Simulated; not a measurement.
## CaB3: competing structures

The calculation used DFT PBE, scalar-relativistic, plane waves, PAW. All cells share a 420 eV cutoff and Γ-centred k meshes spaced at most about 0.3 Å⁻¹ (about 0.25 or finer for metals, 2π included). No spin polarisation.

Formation energies are uncorrected and refer to the elements' standard structures at the same level.

These are static total energies at zero pressure. Only the structures computed here compete, so a lower one can exist. The k mesh leaves some 4 meV/atom of noise in the energy of each metallic cell.

Invented guesses were relaxed alike, and ends that match in structure were merged. ΔE counts from the first row. Coordination counts B atoms around Ca (those within 1.25 times the shortest such distance or 1.15 times the sum of covalent radii; a plus sign parts nearer from farther groups). The ends were matched against large subsets of the Crystallography Open Database and the Materials Project, so a missing match doesn't prove that a structure is unreported.

```tsv
#	reached from	type and space group	atoms	Å³/atom	coordination	ΔE (meV/atom)	gap on mesh (eV)	in databases
1	random cell with space group Pnn2	Immm (No. 71)	4	13.2	Ca 4+10	0	0.00	no match
2	4-, 6-connected net, elements by coordination	R32 (No. 155)	4	19.5	Ca 6+6	6	0.00	no match
3	Ni3Sn (D0_19) type (P6_3/mmc)	P6_3/mmc (No. 194)	8	11.3	Ca 12	53	0.00	no match
4	4-, 6-connected net, elements by coordination	P6/mmm (No. 191)	8	12.6	Ca 6	381	0.00	no match
5	TiAl3 (D0_22) type (I4/mmm), changed on relaxing	BiF3 (D0_3), Fm-3m (No. 225)	4	10.9	Ca 8+6	1353	0.00	no match
```

The lowest: Space group Immm (No. 71), orthorhombic, a = 3.033 Å, b = 5.788 Å, c = 6.022 Å. Ca has 4 B at 2.68 Å, 6 B at 3.00–3.01 Å, 2 Ca at 3.03 Å and 4 B at 3.27 Å; B on a site of symmetry mm2 is surrounded by 1 B at 1.61 Å, 2 B at 1.72 Å, 2 Ca at 2.68 Å and 2 Ca at 3.00 Å; B on a site of symmetry mmm is surrounded by 4 B at 1.72 Å, 2 Ca at 3.01 Å, 2 B at 3.03 Å and 4 Ca at 3.27 Å. Its energy over the elements is +0.17 eV/atom. It can't be a ground state, since the elements alone are lower. An observed structure of this formula, if there is one, may be missing.

Space group Immm (No. 71). a = 3.033 Å, b = 5.788 Å, c = 6.022 Å, α = 90.00°, β = 90.00°, γ = 90.00°
| atom | site | symmetry | x | y | z |
| --- | --- | --- | --- | --- | --- |
| Ca | 2a | mmm | 0.0000 | 0.0000 | 0.0000 |
| B | 4j | mm2 | 0.5000 | 0.0000 | 0.6338 |
| B | 2c | mmm | 0.0000 | 0.0000 | 0.5000 |

The second: Space group R32 (No. 155), trigonal, a = 7.684 Å, c = 4.579 Å. Ca has 6 B at 2.73 Å and 6 B at 3.36 Å; B is surrounded by 2 B at 1.54 Å, 2 Ca at 2.73 Å, 2 B at 3.06 Å and 2 Ca at 3.36 Å. Counting B atoms around Ca, the first has Ca 4+10 and the second has Ca 6+6. The first and the second both hold B–B chains. Cells relaxed within their symmetry can be saddle points.

```
Ca B
1.0
     3.84208    2.21823    1.52635
    -3.84208    2.21823    1.52635
     0.00000   -4.43645    1.52635
Ca B
1 3
Direct
  0.50000 0.50000 0.50000
  0.68080 0.31920 0.00000
  0.31920 0.00000 0.68080
  0.00000 0.68080 0.31920
```

Some types were kept out of the candidates beforehand, so the set may lack a known form.
